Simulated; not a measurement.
## MgF₂ (fluorite) under strain

Fluorite MgF₂, relaxed with r2SCAN. It is cubic, Fm-3m (No. 225); a = 4.923 Å in the conventional setting, 9.94 Å³ an atom. Around Mg lie 8 F at 2.13 Å; around F lie 4 Mg at 2.13 Å.

The axes x, y and z are those of this cell:
```xyz
3
Lattice="0.0000 2.4613 2.4613 2.4613 0.0000 2.4613 2.4613 2.4613 0.0000" Properties=species:S:1:pos:R:3 pbc="T T T"
Mg    0.0000    0.0000    0.0000
F     1.2307    1.2307    1.2307
F     3.6920    3.6920    3.6920
```

Unstrained: With PBE the valence top lies at X and the conduction bottom at Γ, 6.496 eV higher; the smallest vertical gap, at Γ, is 7.168 eV. With r2SCAN the valence top lies at X and the conduction bottom at Γ, 7.339 eV higher; the smallest vertical gap, at Γ, is 8.028 eV. HSE06 gives an indirect gap of 8.705 eV, from X to Γ; the least direct gap is 9.412 eV at Γ. Meshes: PBE 10×10×10, r2SCAN 10×10×10, HSE06 6×6×6. Strains are changes of length per length. After each strain the atoms were relaxed again with r2SCAN within the symmetry that the strain leaves, so tilts or polar shifts that break it weren't tested; points keep the names that they have in the unstrained zone. Values at 0 K without nuclear motion; spin polarisation is off, and the phase may be a hypothetical one.

Changes of the least gap in eV (an overlap counts as a negative gap):

| strain | volume change (%) | space group | PBE | r2SCAN | HSE06 | energy rise, r2SCAN (meV/atom) |
| --- | --- | --- | --- | --- | --- | --- |
| isotropic -2.71 % on every length | -7.9 | Fm-3m | +0.592 | +0.600 | +0.636 | 26.9 |
| uniaxial +2.31 % along z | +2.3 | I4/mmm | -0.227 | -0.228 | -0.237 | 4.8 |
| uniaxial -2.09 % along x | -2.1 | I4/mmm | +0.023 | +0.024 | +0.038 | 4.2 |

Isotropic -2.71 % on every length. HSE06: the gap goes from 8.705 to 9.341 eV (+0.636 eV). Stress change with r2SCAN, compression positive: xx +11.78, yy +11.78, zz +11.78 GPa. For HSE06, dE_g/d ln V = -7.7 eV over this step.

Uniaxial +2.31 % along z, other directions held. HSE06: the gap goes from 8.705 to 8.468 eV (-0.237 eV). Stress change with r2SCAN, compression positive: xx -0.59, yy -0.59, zz -6.50 GPa.

Uniaxial -2.09 % along x, other directions held. HSE06: the gap goes from 8.705 to 8.743 eV (+0.038 eV). Stress change with r2SCAN, compression positive: xx +6.70, yy +0.68, zz +0.68 GPa.

The meshes of the hybrids are coarse, so their gaps aren't converged to the digits shown.

Wall times with 3 atoms in the input: PBE single point (4 runs), 0.58 to 2.7 s each; r2SCAN single point (4 runs), 1.3 to 4.9 s each; HSE06 single point (4 runs), 12 to 48 s each. They ran on 4 threads of Arm Neoverse V1 (where recorded). Launch command of the longest: `dft run input.yaml --threads 4 --pin off --max-ram 3686MiB --backend cpu --events-out ev --progress --plain --runs-dir out`. The times give a sense of scale, and aren't a controlled comparison. Some hosts were shared with other jobs. The program was a development build.
